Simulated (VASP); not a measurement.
# InGaAs2 (Ima2) in VASP: notebook, part 2 of 2

VASP 6.6.1. Earlier steps stand in the parts before.

### Step 3. Relaxation of cell and atoms, PBEsol

Contents of INCAR:

```
PREC     = Accurate       # precision mode
ENCUT    = 520            # plane-wave cutoff, eV
EDIFF    = 1E-6           # SCF threshold, eV
ISMEAR   = 0              # smearing method
SIGMA    = 0.03           # smearing width, eV
LREAL    = False          # projectors in reciprocal space
LASPH    = True           # aspherical terms in the spheres
NELM     = 60             # most SCF steps
ALGO     = Normal         # electronic algorithm
ISIF     = 3              # what is computed and relaxed
LWAVE    = False          # write WAVECAR
LCHARG   = False          # write CHGCAR
GGA      = PS             # functional
IBRION   = 2              # ionic algorithm
NSW      = 60             # ionic steps
EDIFFG   = -0.01          # ionic threshold
```

Contents of KPOINTS:

```
regular mesh
0
Gamma
  4 4 4
```

Contents of POSCAR:

```
InGaAs2
1.0
    0.0000000000      5.8600000000      5.8600000000
    5.8600000000      0.0000000000      5.8600000000
    5.8600000000      5.8600000000      0.0000000000
In Ga As
4 4 8
Direct
    0.0000000000      0.0000000000      0.0000000000
    0.0000000000      0.5000000000      0.0000000000
    0.0000000000      0.5000000000      0.5000000000
    0.5000000000      0.5000000000      0.5000000000
    0.0000000000      0.0000000000      0.5000000000
    0.5000000000      0.0000000000      0.0000000000
    0.5000000000      0.0000000000      0.5000000000
    0.5000000000      0.5000000000      0.0000000000
    0.1250000000      0.1250000000      0.1250000000
    0.1250000000      0.1250000000      0.6250000000
    0.1250000000      0.6250000000      0.1250000000
    0.1250000000      0.6250000000      0.6250000000
    0.6250000000      0.1250000000      0.1250000000
    0.6250000000      0.1250000000      0.6250000000
    0.6250000000      0.6250000000      0.1250000000
    0.6250000000      0.6250000000      0.6250000000
```

Potentials or basis: VASP PAW PBE potentials, release 64 (In_d, Ga_d, As).

Started as:

```bash
cat potpaw_PBE.64/In_d/POTCAR potpaw_PBE.64/Ga_d/POTCAR potpaw_PBE.64/As/POTCAR > POTCAR
mpirun -np 1 vasp_std > vasp.out
```

OUTCAR:

```text
PREC = Accurate
   ENCUT = 520
   EDIFF = 1E-6
   ISMEAR = 0
   LREAL = False
   LASPH = True
   NELM = 60
   ISIF = 3
   GGA = PS
   IBRION = 2
   NSW = 60
   EDIFFG = -0.01

 ion  position               nearest neighbor table
   1  0.000  0.000  0.000-   9 2.54  10 2.54  11 2.54  13 2.54
   2  0.000  0.500  0.000-   9 2.54  11 2.54  12 2.54  15 2.54
   3  0.000  0.500  0.500-  10 2.54  11 2.54  12 2.54  16 2.54
   4  0.500  0.500  0.500-  12 2.54  14 2.54  15 2.54  16 2.54
   5  0.000  0.000  0.500-   9 2.54  10 2.54  12 2.54  14 2.54
   6  0.500  0.000  0.000-   9 2.54  13 2.54  14 2.54  15 2.54
[... 8 lines left out ...]
  15  0.625  0.625  0.125-   2 2.54   4 2.54   6 2.54   8 2.54
  16  0.625  0.625  0.625-   3 2.54   4 2.54   7 2.54   8 2.54

  LATTYP: Found a face centered cubic cell.
 ALAT       =    11.7200000000

  Lattice vectors:

 A1 = (   0.0000000000,   5.8600000000,   5.8600000000)
 A2 = (   5.8600000000,   0.0000000000,   5.8600000000)
[... 609 lines left out ...]
  free energy    TOTEN  =       -69.90211837 eV

  energy without entropy =      -69.90165445  energy(sigma->0) =      -69.90188641

 E-fermi :   4.0343     XC(G=0):  -9.4565

 val. band max:        4.0233837930   @ k =   0.0000   0.0000   0.0000
 cond. band min:       4.0451247879   @ k =   0.0000   0.0000   0.0000
 fundamental gap:      0.0217409949
 Fermi energy:         4.0342550028

 k-point     1 :       0.0000    0.0000    0.0000
  band No.  band energies     occupation
      1     -10.8536      2.00000
      2     -10.8533      2.00000
      3     -10.8512      2.00000
      4     -10.8403      2.00000
      5     -10.8204      2.00000
      6     -10.8084      2.00000
[... 1555 lines left out ...]
     83       7.5144      0.00000
     84       7.5144      0.00000
 [bands above 84 left out]

------------------------ aborting loop because EDIFF is reached ----------------------------------------

  FORCE on cell =-STRESS in cart. coord.  units (eV):
  Direction    XX          YY          ZZ          XY          YZ          ZX
  --------------------------------------------------------------------------------------
  -------------------------------------------------------------------------------------
  Total       -0.0006809     -0.0006809     -0.0333078     -0.0547637      0.0000000      0.0000000
  in kB       -0.0026804     -0.0026804     -0.1311263     -0.2155940      0.0000000      0.0000000
  external PRESSURE =      -0.0454957 kB  Pullay stress =       0.0000000 kB
[... 31 lines left out ...]
  FREE ENERGIE OF THE ION-ELECTRON SYSTEM (eV)
  ---------------------------------------------------
  free  energy   TOTEN  =       -69.9021183676 eV

  energy  without entropy=      -69.9016544539  energy(sigma->0) =      -69.90188641

 reached required accuracy - stopping structural energy minimisation
```

CONTCAR:

```text
InGaAs2
   1.00000000000000
    -0.0027013688933593    5.8861991302474364    5.8730916129970039
     5.8861991302474364   -0.0027013688933593    5.8730916129970039
     5.8834977613540760    5.8834977613540760   -0.0000000000000000
  In              Ga              As
     4     4     8
Direct
     0.9989590719596294    0.0011358443783760    0.9999525418309972
     0.9992431644927124    0.4992431644927126    0.0007568355072874
     0.9992431644927124    0.4992431644927126    0.5007568355072874
     0.5011358443783760    0.4989590719596294    0.4999525418309972
     0.9999511109408354    0.0003634077482910    0.4998427406554367
     0.4998919533147549    0.9998919533147550    0.0001080466852451
[... 8 lines left out ...]
     0.6150720162108274    0.6348161041037623    0.1151432914842754
     0.6150720162108274    0.6348161041037623    0.6349685882011349

  0.00000000E+00  0.00000000E+00  0.00000000E+00
  0.00000000E+00  0.00000000E+00  0.00000000E+00
  0.00000000E+00  0.00000000E+00  0.00000000E+00
  0.00000000E+00  0.00000000E+00  0.00000000E+00
  0.00000000E+00  0.00000000E+00  0.00000000E+00
  0.00000000E+00  0.00000000E+00  0.00000000E+00
[... 8 lines left out ...]
  0.00000000E+00  0.00000000E+00  0.00000000E+00
  0.00000000E+00  0.00000000E+00  0.00000000E+00
```

Wall time 59 min (1 thread of AMD EPYC 9R45 (Zen 5), shared host); peak memory 0.91 GiB.

Results:

```
Free energy                            : -69.9021 eV
Relaxed volume                         : 25.44 Å³/atom
Relaxed cell                           : a = 8.315 Å, b = 8.315 Å, c = 8.321 Å, α = 59.98°, β = 59.98°, γ = 60.10°
Space group after relaxing (to 0.05 Å) : Ima2 (No. 46)
Energy gained by relaxing              : 35.4 meV/atom
Ionic steps                            : 9
Pressure after relaxing                : 0.0 GPa
Largest force after relaxing           : 0.007 eV/Å
Band gap on the k mesh                 : 0.02 eV, direct
```

Forces in eV/Å, atoms in the order of the input:
```
In  -0.002  0.002 -0.002
In   0.000  0.000  0.006
In   0.000  0.000  0.006
In   0.002 -0.002 -0.002
Ga   0.003 -0.003 -0.001
Ga   0.000  0.000  0.004
Ga   0.000  0.000  0.004
Ga  -0.003  0.003 -0.001
As  -0.007 -0.001 -0.002
As   0.001  0.007 -0.002
As   0.003 -0.003  0.000
As  -0.003  0.003  0.000
As   0.000  0.000 -0.002
As   0.000  0.000 -0.002
As   0.007  0.001 -0.002
As  -0.001 -0.007 -0.002
```

Step by step:
| step | energy change (eV) | largest force (eV/Å) | pressure (GPa) | volume (Å³) |
| --- | --- | --- | --- | --- |
| 1 | 0.0000 | 1.3611 | 1.43 | 402.46 |
| 2 | -0.4408 | 0.5339 | -1.03 | 415.70 |
| 3 | -0.4619 | 0.3643 | -1.58 | 419.32 |
| 4 | -0.5629 | 0.1187 | 0.08 | 406.51 |
| 5 | -0.5630 | 0.1214 | 0.04 | 406.87 |
| 6 | -0.5658 | 0.0459 | 0.01 | 406.94 |
| 7 | -0.5663 | 0.0324 | 0.00 | 406.97 |
| 8 | -0.5663 | 0.0338 | 0.00 | 406.98 |
| 9 | -0.5665 | 0.0072 | 0.00 | 406.97 |

Final structure:
```
In Ga As
1.0
    -0.00270    5.88620    5.87309
     5.88620   -0.00270    5.87309
     5.88350    5.88350    0.00000
In Ga As
4 4 8
Direct
  0.99896 0.00114 0.99995
  0.99924 0.49924 0.00076
  0.99924 0.49924 0.50076
  0.50114 0.49896 0.49995
  0.99995 0.00036 0.49984
  0.49989 0.99989 0.00011
  0.49989 0.99989 0.50011
  0.50036 0.49995 0.99984
  0.13482 0.11507 0.13497
  0.13482 0.11507 0.61514
  0.14081 0.61987 0.11966
  0.11987 0.64081 0.61966
  0.61112 0.12974 0.12957
  0.62974 0.11112 0.62957
  0.61507 0.63482 0.11514
  0.61507 0.63482 0.63497
```

Levels at points of the mesh, in eV from the valence-band top:
| k point | band 68 | band 69 | band 70 | band 71 | band 72 | band 73 | band 74 | band 75 | band 76 | band 77 |
| --- | --- | --- | --- | --- | --- | --- | --- | --- | --- | --- |
| (0.00, 0.00, 0.00) | -0.90 | -0.84 | -0.25 | -0.08 | 0.00 | 0.02 | 0.58 | 0.78 | 0.88 | 1.03 |
| (0.50, 0.00, 0.00) | -1.64 | -0.75 | -0.75 | -0.47 | -0.46 | 0.83 | 1.40 | 1.90 | 1.92 | 1.96 |
| (0.00, 0.00, 0.50) | -1.77 | -0.65 | -0.65 | -0.56 | -0.56 | 1.09 | 1.09 | 2.01 | 2.01 | 2.17 |
| (0.50, 0.50, 0.00) | -1.53 | -1.22 | -1.13 | -1.13 | -0.89 | 1.83 | 2.02 | 2.50 | 2.51 | 2.51 |
| (0.00, 0.50, 0.50) | -1.41 | -1.30 | -1.16 | -1.02 | -0.86 | 1.85 | 1.89 | 2.32 | 2.35 | 2.67 |

Caveat: the PAW data sets were made with another functional, which shifts forces and pressure a little; spin-orbit coupling is left out, which moves the levels of the heavy elements. Expect the measured gap to be larger: semilocal functionals such as PBEsol lack the derivative discontinuity.

### Step 4. Relaxation of cell and atoms, PBE

INCAR, as its differences from that of step 3:

```diff
@@ -12,3 +12,3 @@
 LCHARG   = False          # write CHGCAR
-GGA      = PS             # functional
+GGA      = PE             # functional
 IBRION   = 2              # ionic algorithm
```

KPOINTS is that of step 3.

POSCAR is that of step 3.

Started as:

```bash
cat potpaw_PBE.64/In_d/POTCAR potpaw_PBE.64/Ga_d/POTCAR potpaw_PBE.64/As/POTCAR > POTCAR
mpirun -np 1 vasp_std > vasp.out
```

Wall time 62 min (1 thread of AMD EPYC 9R45 (Zen 5), shared host); peak memory 0.92 GiB.

Results (log left out):

```
Free energy                            : -63.5597 eV
Relaxed volume                         : 26.67 Å³/atom
Relaxed cell                           : a = 8.448 Å, b = 8.448 Å, c = 8.452 Å, α = 59.98°, β = 59.98°, γ = 60.10°
Space group after relaxing (to 0.05 Å) : Ima2 (No. 46)
Energy gained by relaxing              : 52.6 meV/atom
Ionic steps                            : 9
Pressure after relaxing                : 0.0 GPa
Largest force after relaxing           : 0.009 eV/Å
Band gap on the k mesh                 : 0.01 eV, direct
```

Forces in eV/Å, atoms in the order of the input:
```
In   0.001 -0.001 -0.005
In   0.000  0.000 -0.003
In   0.000  0.000 -0.003
In  -0.001  0.001 -0.005
Ga   0.006 -0.006 -0.003
Ga   0.000  0.000  0.004
Ga   0.000  0.000  0.004
Ga  -0.006  0.006 -0.003
As  -0.005 -0.005  0.001
As   0.005  0.005  0.001
As   0.005 -0.005  0.003
As  -0.005  0.005  0.003
As  -0.001  0.001  0.003
As   0.001 -0.001  0.003
As   0.005  0.005  0.001
As  -0.005 -0.005  0.001
```

Step by step:
```tsv
step	energy change (eV)	largest force (eV/Å)	pressure (GPa)	volume (Å³)
1	0.0000	1.4194	4.35	402.46
2	-0.6788	0.4182	-1.75	443.59
3	-0.7020	0.5328	-0.96	436.61
4	-0.8137	0.2569	-0.39	430.52
5	-0.8398	0.0805	0.12	425.82
6	-0.8398	0.0773	0.10	426.04
7	-0.8418	0.0360	-0.03	426.99
8	-0.8418	0.0315	-0.06	427.17
9	-0.8422	0.0088	0.00	426.70
```

Final structure:
```
CELL_PARAMETERS angstrom
-0.00264 5.97931 5.96742
5.97931 -0.00264 5.96742
5.97667 5.97667 0.00000
ATOMIC_POSITIONS crystal
In 0.99931 0.00083 0.99993
In 0.99946 0.49946 0.00054
In 0.99946 0.49946 0.50054
In 0.50083 0.49931 0.49993
Ga 0.00042 0.99991 0.49984
Ga 0.49971 0.99971 0.00029
Ga 0.49971 0.99971 0.50029
Ga 0.49991 0.50042 0.99984
As 0.13451 0.11536 0.13475
As 0.13451 0.11536 0.61538
As 0.14041 0.61993 0.11983
As 0.11993 0.64041 0.61983
As 0.61149 0.12962 0.12945
As 0.62962 0.11149 0.62945
As 0.61536 0.63451 0.11538
As 0.61536 0.63451 0.63475
```

Levels at points of the mesh, in eV from the valence-band top:
```csv
k point,band 70,band 71,band 72,band 73,band 74,band 75
"(0.00, 0.00, 0.00)",-0.44,-0.06,0.00,0.01,0.55,0.75
"(0.50, 0.00, 0.00)",-0.69,-0.44,-0.44,0.78,1.34,1.98
"(0.00, 0.00, 0.50)",-0.60,-0.52,-0.52,1.04,1.04,2.08
"(0.50, 0.50, 0.00)",-1.05,-1.05,-0.83,1.89,2.12,2.44
"(0.00, 0.50, 0.50)",-1.08,-0.94,-0.80,1.88,1.97,2.32
```

Caveat: spin-orbit coupling is left out, which moves the levels of the heavy elements. As with any semilocal functional, this PBE gap is likely too small.

### Step 5. Summary

| level | potentials or basis | gap on the mesh (eV) | pressure (GPa) | relaxed volume (Å³/atom) | largest force (eV/Å) |
| --- | --- | --- | --- | --- | --- |
| LDA | VASP PAW LDA potentials, release 64 (In_d, Ga_d, As) | 0.03 | 0.0 | 24.72 | 0.01 |
| PBEsol | VASP PAW PBE potentials, release 64 (In_d, Ga_d, As) | 0.02 | 0.0 | 25.44 | 0.01 |
| PBE | VASP PAW PBE potentials, release 64 (In_d, Ga_d, As) | 0.01 | 0.0 | 26.67 | 0.01 |

Alike in all rows: task relaxation of cell and atoms; no spin polarisation; cell relaxed; k mesh 4 × 4 × 4; cutoff (eV) 520; smearing gaussian 0.03 eV.

Caveats: spin-orbit coupling is left out, which moves the levels of the heavy elements; the PAW data sets were made with another functional, which shifts forces and pressure a little (some runs).

Absolute energies hang on the potentials; compare differences alone.
